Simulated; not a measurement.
# Mo2S4 sheet: levels of theory

Aim: for Mo2S4 sheet, compare levels of theory.

Computed with an electronic-structure code (DFT LDA, spin-orbit coupling, plane waves, PAW, and further levels as typed in the inputs, unless a step's input says otherwise).

**1. Starting point**

The structure is trigonal, space group P-3m1 (No. 164). Conventional cell: a = 3.160 Å, b = 3.160 Å, c = 27.280 Å, α = 90.00°, β = 90.00°, γ = 120.00°. S (site symmetry 3m) is surrounded by 3 Mo at 2.40 Å. Mo (site symmetry 3m) has 6 S at 2.40 Å as nearest neighbours.

Coordinates:

```
CELL_PARAMETERS angstrom
3.16000 0.00000 0.00000
-1.58000 2.73664 0.00000
0.00000 0.00000 27.28000
ATOMIC_POSITIONS crystal
S 0.66667 0.33333 0.32991
Mo 0.33333 0.66667 0.38728
S 0.66667 0.33333 0.44465
S 0.33333 0.66667 0.55535
Mo 0.66667 0.33333 0.61272
S 0.33333 0.66667 0.67009
```

**2. Single point: Mo2S4 sheet**

input.yaml

```yaml
crystal:
  lattice:
    - [3.16, 0.0, 0.0]
    - [-1.58, 2.736640276, 0.0]
    - [0.0, 0.0, 27.28]
  atoms:
    - { symbol: S, position: [0.6666666667, 0.3333333333, 0.3299120235] }
    - { symbol: Mo, position: [0.3333333333, 0.6666666667, 0.3872800587] }
    - { symbol: S, position: [0.6666666667, 0.3333333333, 0.4446480938] }
    - { symbol: S, position: [0.3333333333, 0.6666666667, 0.5553519062] }
    - { symbol: Mo, position: [0.6666666667, 0.3333333333, 0.6127199413] }
    - { symbol: S, position: [0.3333333333, 0.6666666667, 0.6700879765] }
  periodic: [true, true, false]
scf:
  occupations: { method: gaussian, width: 0.01 }
  n_extra_bands: 8
output:
  eigenvalues: true
  eigenstates:
    kpoints:
      - [0.333333, 0.333333, 0.0]
      - [0.0, 0.0, 0.0]
      - [0.133333, 0.133333, 0.0]
      - [0.15, 0.15, 0.0]
      - [0.166667, 0.166667, 0.0]
      - [0.183333, 0.183333, 0.0]
      - [0.2, 0.2, 0.0]
    top_band: c5
    e_range: [-2.5, 2.5]
  write_density: true
  write_potential: true
  elf: true
  volumetric_format: npy
kpoints:
  mp_grid: { grid: [12, 12, 1] }
hamiltonian:
  xc: lda
  pseudopotentials: { kind: paw_fr }
magnetization:
  noncollinear: true
  spin_orbit: true
```

Command:

```
$ dft run input.yaml --threads 4 --pin off --max-ram 14336MiB --backend cpu --events-out ev --progress --plain --runs-dir out
```

What it wrote:

```text
Warning: crystal.periodic: the lattice vector that does not repeat stood 0.000° off the slab's normal, 27.280 Å along it as the deck builds it. The run solves the slab on a vector along the normal, 42.360 Å long, with every atom where it was (on the deck's vector they left 18.00 Å outside them, and the widest stretch free of ions among them is 3.02 Å). A fractional position that the run reports is one of the run's cell, which starts as this one, and not of the deck's: it goes into a deck with that cell's vectors. The slab on that cell runs as it stands in a deck that lists each atom with its symbol and moment, types crystal.periodic and leaves out crystal.checkpoint, crystal.saddle_side, crystal.structure_sha256, crystal.space_group, crystal.setting, crystal.reduce_to_primitive, crystal.supercell, crystal.defects and each atom's wyckoff. Where those keys changed the vectors of the plane, lay the indices of each lattice_plane and lattice_line anew on these rows. Along the normal they count this vector already. An outside_sphere can name other atoms there (type this run's as sites). In the order of the run's atom list the slab is: crystal.lattice: [[3.16, 0.0, 0.0], [-1.58, 2.736640276, 0.0], [0.0, -0.0, 42.35999999568]]; position: [0.6666666666999999, 0.33333333330000003, 0.21246458928229103]; position: [0.3333333333, 0.6666666667, 0.24940982064243275]; position: [0.6666666666999999, 0.33333333330000003, 0.2863550519381741]; position: [0.3333333333, 0.6666666667, 0.3576487252757565]; position: [0.6666666666999999, 0.33333333330000003, 0.3945939565714978]; position: [0.3333333333, 0.6666666667, 0.4315391879316396];
Warning: RAYON_NUM_THREADS=4 ignored (pool sized by the plan → 4); use --threads N
crystal.periodic: the lattice vector that does not repeat stood 0.000° off the slab's normal, 27.280 Å along it as the deck builds it. The run solves the slab on a vector along the normal, 42.360 Å long, with every atom where it was (on the deck's vector they left 18.00 Å outside them, and the widest stretch free of ions among them is 3.02 Å). A fractional position that the run reports is one of the run's cell, which starts as this one, and not of the deck's: it goes into a deck with that cell's vectors. The slab on that cell runs as it stands in a deck that lists each atom with its symbol and moment, types crystal.periodic and leaves out crystal.checkpoint, crystal.saddle_side, crystal.structure_sha256, crystal.space_group, crystal.setting, crystal.reduce_to_primitive, crystal.supercell, crystal.defects and each atom's wyckoff. Where those keys changed the vectors of the plane, lay the indices of each lattice_plane and lattice_line anew on these rows. Along the normal they count this vector already. An outside_sphere can name other atoms there (type this run's as sites). In the order of the run's atom list the slab is: crystal.lattice: [[3.16, 0.0, 0.0], [-1.58, 2.736640276, 0.0], [0.0, -0.0, 42.35999999568]]; position: [0.6666666666999999, 0.33333333330000003, 0.21246458928229103]; position: [0.3333333333, 0.6666666667, 0.24940982064243275]; position: [0.6666666666999999, 0.33333333330000003, 0.2863550519381741]; position: [0.3333333333, 0.6666666667, 0.3576487252757565]; position: [0.6666666666999999, 0.33333333330000003, 0.3945939565714978]; position: [0.3333333333, 0.6666666667, 0.4315391879316396];
scf.n_extra_bands = 8 over 52 filled bands (N_el = 52.0): the run solves 60 bands
Engine: dft, x86_64-unknown-linux-gnu
Pseudopotentials: kind: paw_fr
Pseudopotential: S, paw_fr, valence charge 6, recommended cutoff 420 eV (normal), S.paw#standard-fr
Pseudopotential: Mo, paw_fr, valence charge 14, recommended cutoff 420 eV (normal), Mo.paw#standard-fr
Functional definition: SPW92
  exchange = slater_x
  correlation = pw_c
non-collinear run that drives no moment, with spin-orbit: no starting moment large enough to seed its density (crystal.atoms[].spin), no starting occupations that ask for one, no magnetisation constraint and no magnetic field, so the semilocal B_xc is pinned to zero
Crystal: 6 atoms, lattice volume = 366.320 Å³
Basis set: ecut = 420 eV, 7077 PW (Γ)
Bands: 60, of which v1, the nominal top of the filled ones, is band 52 counted from 1 (51 counted from 0)
Symmetry: 12 space group operations + 12 with time reversal
Magnetic group: BNS 164.86 (UNI 1316), of the structure as read, at distance tolerance 7.2e-5 Å
k-points: 19 of 144
Projection manifold: j_resolved (fully-relativistic pseudo-atomic orbitals)
Non-local potential: S, projectors of the file, l = 0: 2, l = 1: 4, l = 2: 4
Non-local potential: Mo, projectors of the file, l = 0: 3, l = 1: 4, l = 2: 4, l = 3: 2
PAW form: soft (Blöchl's): semilocal exchange-correlation on the pseudo side does not see the compensation charge
PAW frozen core: S, regenerated for the run's functional, and the local potential with it (the file was generated under x = pbe(κ = 0.804, μ = 0.2195149727645171), c = pbe(β = 0.06672455060314922))
PAW frozen core: Mo, regenerated for the run's functional, and the local potential with it (the file was generated under x = pbe(κ = 0.804, μ = 0.2195149727645171), c = pbe(β = 0.06672455060314922))
PAW one-centre angular grid: S, 110 points (default); XC on 64 Gauss nodes
PAW one-centre angular grid: Mo, 590 points (default); XC on 64 Gauss nodes
Initial density: superposition of atomic densities (neutral atoms: chi_scale 0, normalization atom)
Initial wavefunctions: pseudopotential atomic-orbital guess
Functional: x = slater, c = lda
SCF iter   1: F=—  HF=-13174.856305 eV  |F-HF|=—  |Δ(HF+E_count)|=         —  Δρ=4.73e-2  dr2=1.22e1  dr2_m=0.00e0 (ungated)  ethr=3.10e-3  |M|=0.00e0 ∫|m|=0.00e0 μB  |m|>n=0.0e0 m-floor=0.0e0 τ_xc=0.0e0  β_m=0.30  ⟨swp⟩=11.2  Hψ=4172  notcnv=0
preconditioner: auto → Resta (q_TF=auto, 1.971 Å⁻¹)  ε∞=2.9  [insulator: Δε(μ)=1.214 eV  Ē_g=8.375 eV  σ=0.010 eV  W_gap=1.00  n_scr=26 (ndim 8)  ℏωp=11.6 eV  f_vac=0.690  D(μ)=0.00/eV (n_scr^D=0)  ε∞_Penn≈2.9  vacuum switching on, ρ_ref=5.1e-3 e/Å³]
spin=Noncollinear: Resta preconditioning applied to the charge; magnetization (m_x, m_y, m_z) channels mix plain (no charge-response kernel on spin).
SCF iter   2: F=—  HF=-13172.365677 eV  |F-HF|=—  |Δ(HF+E_count)|=    2.49e0  Δρ=1.73e-2  dr2=1.52e0  dr2_m=0.00e0 (ungated)  ethr=3.10e-3  |M|=0.00e0 ∫|m|=0.00e0 μB  |m|>n=0.0e0 m-floor=0.0e0 τ_xc=0.0e0  β_m=0.32  ⟨swp⟩=4.2  Hψ=1404  notcnv=0  defer=62
SCF iter   3: F=—  HF=-13172.039750 eV  |F-HF|=—  |Δ(HF+E_count)|=   3.26e-1  Δρ=1.20e-2  dr2=5.44e-1  dr2_m=0.00e0 (ungated)  ethr=2.92e-3  |M|=0.00e0 ∫|m|=0.00e0 μB  |m|>n=0.0e0 m-floor=0.0e0 τ_xc=0.0e0  β_m=0.57  ⟨swp⟩=2.2  Hψ=922  notcnv=0  defer=62
SCF iter   4: F=—  HF=-13171.887275 eV  |F-HF|=—  |Δ(HF+E_count)|=   1.52e-1  Δρ=2.58e-3  dr2=1.62e-2  dr2_m=0.00e0 (ungated)  ethr=1.05e-3  |M|=0.00e0 ∫|m|=0.00e0 μB  |m|>n=0.0e0 m-floor=0.0e0 τ_xc=0.0e0  β_m=0.79  ⟨swp⟩=3.4  Hψ=1210  notcnv=0  defer=62
SCF iter   5: F=—  HF=-13171.896232 eV  |F-HF|=—  |Δ(HF+E_count)|=   8.96e-3  Δρ=1.65e-3  dr2=9.37e-2  dr2_m=0.00e0 (ungated)  ethr=3.11e-5  |M|=0.00e0 ∫|m|=0.00e0 μB  |m|>n=0.0e0 m-floor=0.0e0 τ_xc=0.0e0  β_m=0.79  ⟨swp⟩=4.7  Hψ=1555  notcnv=0  defer=64
SCF iter   6: F=—  HF=-13171.888586 eV  |F-HF|=—  |Δ(HF+E_count)|=   7.65e-3  Δρ=6.75e-4  dr2=7.13e-3  dr2_m=0.00e0 (ungated)  ethr=3.11e-5  |M|=0.00e0 ∫|m|=0.00e0 μB  |m|>n=0.0e0 m-floor=0.0e0 τ_xc=0.0e0  β_m=0.81  ⟨swp⟩=4.6  Hψ=1047  notcnv=0  defer=66
SCF iter   7: F=—  HF=-13171.886986 eV  |F-HF|=—  |Δ(HF+E_count)|=   1.60e-3  Δρ=7.79e-5  dr2=4.09e-5  dr2_m=0.00e0 (ungated)  ethr=1.37e-5  |M|=0.00e0 ∫|m|=0.00e0 μB  |m|>n=0.0e0 m-floor=0.0e0 τ_xc=0.0e0  β_m=0.91  ⟨swp⟩=3.6  Hψ=1138  notcnv=0  defer=64
SCF iter   8: F=—  HF=-13171.886988 eV  |F-HF|=—  |Δ(HF+E_count)|=   1.71e-6  Δρ=2.10e-5  dr2=4.99e-6  dr2_m=0.00e0 (ungated)  ethr=7.87e-8  |M|=0.00e0 ∫|m|=0.00e0 μB  |m|>n=0.0e0 m-floor=0.0e0 τ_xc=0.0e0  β_m=0.87  ⟨swp⟩=3.8  Hψ=1546  notcnv=0  defer=62
SCF iter   9: F=—  HF=-13171.886988 eV  |F-HF|=—  |Δ(HF+E_count)|=   2.86e-7  Δρ=6.14e-6  dr2=2.99e-7  dr2_m=0.00e0 (ungated)  ethr=9.59e-9  |M|=0.00e0 ∫|m|=0.00e0 μB  |m|>n=0.0e0 m-floor=0.0e0 τ_xc=0.0e0  β_m=0.93  ⟨swp⟩=3.4  Hψ=1255  notcnv=0  defer=62
SCF iter  10: F=-13171.886988 eV  HF=-13171.886988 eV  |F-HF|=1.03e-8  |Δ(HF+E_count)|=   3.86e-8  Δρ=2.02e-6  dr2=2.54e-8  dr2_m=0.00e0 (ungated)  ethr=1.92e-10  |M|=0.00e0 ∫|m|=0.00e0 μB  |m|>n=0.0e0 m-floor=0.0e0 τ_xc=0.0e0  ⟨swp⟩=15.8  Hψ=2532  notcnv=0
SCF 1 converged in 10 iterations: F = -13171.886988 eV  dr2 = 2.54e-8
NSCF: frozen V_eff on 7 k-points
WARN: The output density's exchange-correlation potential varies sharply where the density is thin. Do not read a vacuum level from v_tot or v_xc, or from such a field of the output density. On a cell that repeats whose density bears no net charge and no dipole along the vacuum's axis use v_es (v_loc + v_h of the components); under efield.dipole_correction with no amplitude use v_es + v_field, which holds any external_charges[].barrier, or the levels of the report's work_function block, which leave it out; under a non-zero efield.amplitude the vacuum is tilted and has no level; on a cell that repeats and bears such a dipole with no correction it is tilted too, and efield.dipole_correction with no amplitude gives each side of its ramp a level where efield: is served; in a cell that repeats whose density bears a net charge (total_charge, or a fill off its count) it is curved and has none; of a slab under crystal.periodic whose density bears no net charge use v_es, which has a level on each side, short of where the two are joined; of another it falls or rises all the way out and has none; of a slab beside external_charges read slab_vacuum_level instead, which it has where they leave it neutral. The grid or the basis barely resolves most such structure, and the values can differ between equally converged runs; as a rule a tighter scf.convergence.dr2_threshold does not remove it. Where the density itself ripples (under the LDA too) a higher basis.ecutwfc lessens it. The files hold the spikes' plane waves up to the density's cutoff. Files: v_tot_of_output_density and the like, and their columns of v_z.tsv (output.write_potential); v_xc_of_output_density and the like, and their columns of v_comp_z.tsv (output.write_potential_components). Measured: with its Gaussian average of σ = 0.25 Å subtracted twice, the exchange-correlation potential is over 0.1 eV at 37 of the grid points where the equally averaged density (valence and model cores) is under 1e-3 e/Å³, and 0.140 eV at the most among them, at an averaged density of 2.0e-5 e/Å³. The input density's (outcome.potential() and, of a run that writes arrays, v_tot and v_xc) is over 0.1 eV, so measured, at 37 points of its own thin density, 0.140 eV at the most. See output.write_potential in the manual, Limitations
SCF converged after 10 iterations
Magnetization: |M| = 0.0000 μB,  M = (+0.0000, +0.0000, +0.0000) μB
Absolute magnetization: 0.0000 μB (∫|m|)
  site 0: m = (+0.0000, +0.0000, +0.0000) μB, |m| = 0.0000 μB  (R = 0.99 Å)
  site 1: m = (+0.0000, +0.0000, +0.0000) μB, |m| = 0.0000 μB  (R = 0.99 Å)
  site 2: m = (+0.0000, +0.0000, +0.0000) μB, |m| = 0.0000 μB  (R = 0.99 Å)
  site 3: m = (+0.0000, +0.0000, +0.0000) μB, |m| = 0.0000 μB  (R = 0.99 Å)
  site 4: m = (+0.0000, +0.0000, +0.0000) μB, |m| = 0.0000 μB  (R = 0.99 Å)
  site 5: m = (+0.0000, +0.0000, +0.0000) μB, |m| = 0.0000 μB  (R = 0.99 Å)
Free energy (F): -13171.886988 eV
Harris-Foulkes:  -13171.886988 eV  (|F-HF|=1.03e-8)
Internal energy: -13171.886988 eV  (E = F + TS)
E sigma→0 (E₀):  -13171.886988 eV
Fermi energy:    -5.085844 eV
--- Per-component energies (eV) ---
  E_band       = -1162.610325
  E_kinetic    = 1313.380275
  E_local      = -195978.758508  (includes V_loc(G=0)·N_el)
  E_nonlocal   = 411.566805
  E_hartree    = 97108.522066
  E_xc         = -751.283511
  E_vxc        = -810.119566  (∫ρ·V_xc dr)
  E_paw        = -8455.201094  (= ΣΔE_a)
  E_vpaw       = -315.728005  (= ΣTr[D̂ρ^β])
  E_aug_tail   = 0.000051  (compensation charges beyond the density's cutoff)
  E_ewald      = 93178.323908
  E_core_change = 1.563020  (= ΣΔE_core)
  E_smearing   = -0.000000  (= −TS)
  E_closure    = 0.000000  (closes the sum)
  Σ components = -13171.886988   (vs F -13171.886988, Δ=0.00e0)
--- Band table (eV; the first three rows and the last of 19) ---
  k-point 0: bands = ["-66.8321", "-66.8321", "-66.8321", "-66.8321", "-42.6494", "-42.6494", "-42.6494", "-42.6494", "-40.1880", "-40.1880", "-40.1879", "-40.1879", "-40.0132", "-40.0132", "-40.0132", "-40.0132", "-20.3533", "-20.3533", "-20.2070", "-20.2070", "-19.0599", "-19.0599", "-18.8296", "-18.8296", "-12.1521", "-12.1521", "-11.6018", "-11.6018", "-8.7909", "-8.7909", "-8.7847", "-8.7847", "-8.7295", "-8.7295", "-8.7163", "-8.7163", "-8.5473", "-8.5473", "-7.6813", "-7.6813", "-7.6588", "-7.6588", "-7.5941", "-7.5941", "-7.5702", "-7.5702", "-7.4497", "-7.4497", "-6.4097", "-6.4097", "-5.6916", "-5.6916", "-3.4034", "-3.4034", "-3.3858", "-3.3858", "-3.3245", "-3.3245", "-3.3035", "-3.3035"]
  k-point 1: bands = ["-66.8293", "-66.8293", "-66.8293", "-66.8293", "-42.6567", "-42.6567", "-42.6567", "-42.6567", "-40.1913", "-40.1913", "-40.1912", "-40.1912", "-40.0314", "-40.0314", "-40.0314", "-40.0314", "-20.2465", "-20.2465", "-20.1009", "-20.1009", "-19.0119", "-19.0119", "-18.7887", "-18.7887", "-12.0323", "-12.0323", "-11.4830", "-11.4830", "-8.9989", "-8.9989", "-8.9877", "-8.9877", "-8.8334", "-8.8334", "-8.6431", "-8.6431", "-8.6333", "-8.6333", "-8.1989", "-8.1989", "-7.8049", "-7.8049", "-7.7836", "-7.7836", "-7.4696", "-7.4696", "-7.0797", "-7.0797", "-6.4236", "-6.4236", "-5.8305", "-5.8305", "-3.5047", "-3.5047", "-3.4888", "-3.4888", "-3.3830", "-3.3830", "-3.3294", "-3.3294"]
  k-point 2: bands = ["-66.8217", "-66.8217", "-66.8217", "-66.8217", "-42.6772", "-42.6772", "-42.6772", "-42.6772", "-40.2040", "-40.2040", "-40.2040", "-40.2040", "-40.0762", "-40.0762", "-40.0762", "-40.0762", "-19.9421", "-19.9421", "-19.7995", "-19.7995", "-18.8748", "-18.8748", "-18.6727", "-18.6727", "-11.7262", "-11.7262", "-11.1929", "-11.1929", "-9.5536", "-9.5536", "-9.5134", "-9.5134", "-9.3481", "-9.3481", "-8.9006", "-8.9006", "-8.3444", "-8.3444", "-8.3257", "-8.3257", "-8.1988", "-8.1988", "-8.1705", "-8.1705", "-7.4285", "-7.4285", "-7.0103", "-7.0103", "-6.5646", "-6.5646", "-6.2969", "-6.2969", "-3.9510", "-3.9510", "-3.7259", "-3.7259", "-3.5943", "-3.5943", "-3.5543", "-3.5543"]
  k-point 18: bands = ["-66.7851", "-66.7851", "-66.7851", "-66.7851", "-42.7921", "-42.7921", "-42.7673", "-42.7673", "-40.3434", "-40.3434", "-40.2921", "-40.2921", "-40.2329", "-40.2329", "-40.2165", "-40.2165", "-18.0624", "-18.0624", "-18.0031", "-18.0031", "-17.9884", "-17.9884", "-17.9771", "-17.9771", "-11.7004", "-11.7004", "-11.6110", "-11.6110", "-10.8710", "-10.8710", "-10.8349", "-10.8349", "-10.3709", "-10.3709", "-10.2190", "-10.2190", "-9.7500", "-9.7500", "-9.7273", "-9.7273", "-9.1024", "-9.1024", "-9.0573", "-9.0573", "-8.2828", "-8.2828", "-8.2562", "-8.2562", "-6.2723", "-6.2723", "-6.0990", "-6.0990", "-4.4288", "-4.4288", "-4.4264", "-4.4264", "-3.4701", "-3.4701", "-2.9191", "-2.9191"]
```

Wall time 48 s (4 threads of Intel Xeon Platinum 8488C (Sapphire Rapids), shared host); peak memory 1.9 GiB.

Density in a lattice plane of the grid's cell (edges 3.16 and 42.36 Å, at 0.333 of the third edge), which holds S and Mo.

Ten even steps from ' ' (0.00 e/Å³) to '@' (6.51 e/Å³):
```
            
            
            
            
            
            
            
            
            
            
            
      **@@**
            
      ......
  ..        
      ......
            
            
            
            
```
Columns run along the first of these edges and rows up along the second, over one cell in 6 and 20 even steps from the bottom left corner. Atoms in the plane (fractional): S at (0.67, 0.21), S at (0.67, 0.29), Mo at (0.67, 0.39).

ELF in the same plane.

Values, 12 rows by 6 columns:
```
0.00 0.00 0.00 0.00 0.00 0.00
0.00 0.00 0.00 0.00 0.00 0.00
0.00 0.00 0.00 0.00 0.00 0.00
0.00 0.00 0.00 0.00 0.00 0.00
0.00 0.00 0.00 0.00 0.00 0.00
0.00 0.00 0.00 0.00 0.00 0.00
0.49 0.66 0.48 0.24 0.38 0.24
0.29 0.53 0.30 0.05 0.02 0.05
0.23 0.43 0.25 0.17 0.17 0.17
0.06 0.01 0.07 0.41 0.56 0.40
0.00 0.00 0.00 0.00 0.00 0.00
0.00 0.00 0.00 0.00 0.00 0.00
```
Columns run along the first of these edges and rows up along the second, over one cell in 6 and 12 even steps from the bottom left corner. Atoms in the plane (fractional): S at (0.67, 0.21), S at (0.67, 0.29), Mo at (0.67, 0.39).

Both are smooth fields of the valence electrons: close to the nuclei they are not physical.

Maxima of ELF outside the ion cores: 0.96 beside S, off the lines to its neighbours, 0.9 Å from S; 0.86 on the S–Mo line, 0.8 Å from S.

(Continued in part 2 of 2.)
